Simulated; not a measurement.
The calculation used DFT PBE, scalar-relativistic, plane waves, PAW. Settings: cutoff 420 eV, Γ-centred meshes spaced at most about 0.3 Å⁻¹, and about 0.25 Å⁻¹ or finer for metals (2π included), Gaussian smearing. No spin polarisation in the final relaxations.

All energies are static (0 K, no zero-point motion). All come from trial cells, and lower structures may exist.

Problem. Order these relaxed structures of NaZr₃Sc by energy, lowest first, with the energy over the lowest of them.
A.

```
Na Zr Sc
1.0
     5.05610    0.00000    0.00000
     0.00000    5.05610    0.00000
     0.00000    0.00000    5.05610
Na Zr Sc
1 3 1
Direct
  0.00000 0.00000 0.00000
  0.00000 0.50000 0.00000
  0.00000 0.00000 0.50000
  0.50000 0.00000 0.00000
  0.50000 0.50000 0.50000
```

B.

```
Na Zr Sc
1.0
     5.20414    0.00000    0.00000
     0.00000    5.20414    0.00000
     0.00000    0.00000    5.20414
Na Zr Sc
1 3 1
Cartesian
  2.6021 2.6021 2.6021
  2.6021 0.0000 0.0000
  0.0000 2.6021 0.0000
  0.0000 0.0000 2.6021
  0.0000 0.0000 0.0000
```

Solution. B (0 meV/atom), A (154 meV/atom). Forms: B antiperovskite type, Pm-3m; A antiperovskite type, Pm-3m. Counting all near atoms (those within 1.25 times the shortest distance at each site; a plus sign parts nearer from farther groups): B has Na 12+8, Zr 2, Sc 6; A has Na 6, Zr 2, Sc 12+8. Even the lowest lies +1.13 eV/atom against the elements.

A magnetic state wasn't ruled out in cells without spin, among them Pm-3m at 28.2 Å³/atom. Cells relaxed within their symmetry can be saddle points. Some candidate types were left out of the draw beforehand, so a known form may be missing.

Time and hardware: two of the runs behind this (PBE cell relaxation; inputs of 5 atoms) took 15 s of wall time each, on one thread of Intel Xeon 6975P-C (Granite Rapids). Launch command: `dft run input.yaml --threads 1 --pin off --max-ram 2560MiB --backend cpu --events-out ev --progress --plain --runs-dir out`. The hosts were shared with other jobs. The program was a development build.
